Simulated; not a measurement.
This input for WO3 (ReO3-type structure) was spoiled on purpose:

```yaml
crystal:
  lattice:
    - [3.8261531403, 0.0, 0.0]
    - [0.0, 3.8261531403, 0.0]
    - [0.0, 0.0, 3.8261531403]
  atoms:
    - { symbol: W, position: [0.0, 0.0, 0.0] }
    - { symbol: O, position: [0.5, 0.0, 0.0] }
    - { symbol: O, position: [0.0, 0.0, 0.5] }
    - { symbol: O, position: [0.0, 0.5, 0.0] }
basis:
  ecutwfc: 420
  ecutrho_ratio: 4
kpoints:
  mp_grid: { grid: [8, 8, 8] }
hamiltonian:
  xc: pbe96
scf:
  occupations: { method: gaussian, width: 0.05 }
  max_iter: 75
output:
  forces: true
  stress: true
```

Launched as:
```sh
dft run input.yaml --threads 2 --pin off --max-ram 2662MiB --backend cpu --events-out ev --progress --plain --runs-dir out
```

Question: What is wrong with it?

Answer: An unknown functional. Against the sound input: hamiltonian.xc: "pbe" → "pbe96" (the cap on iterations is only a precaution).

What the program printed:

```
Error: YAML parse error: error: line 17 column 7: hamiltonian.xc: unknown variant `pbe96`, expected one of `lda`, `lda-pw`, `pw92`, `pbe`, `pbesol`, `rpbe`, `revpbe`, `blyp`, `pbe0`, `revpbe0`, `b3lyp`, `b3lyp5`, `hse06`, `wpbeh`, `hiss`, `lc_wpbe`, `cam_b3lyp`, `hf`, `r2scan`, `r2scanh`, `r2scan0`, `r2scan50`
  --> <input>:17:7
   |
```

The input was refused before any iteration. Cost: 0.02 s on 2 threads of Arm Neoverse V2, on a shared host, peak memory 0.021 GiB. The run before the change (PBE, 420 eV, 8×8×8 mesh) gave:

```tsv
run	P (GPa)	gap on the mesh (eV)	cell moment (μB)	largest force component (eV/Å)
sound	0.0	0.63	–	0.000
```

This is a trial structure; measured cells of the compound in the Crystallography Open Database are in space groups P4/nmm, P4/ncc, P6/mmm. The ideal cubic cell shuts out tilts of the octahedra, which such structures often take.

Of that run: Kohn–Sham gaps of semilocal functionals lie under measured ones, often by a third or more. A displaced or strained copy of the relaxed cell lay 10.3 meV/atom lower, so the structure isn't a true minimum at this level.
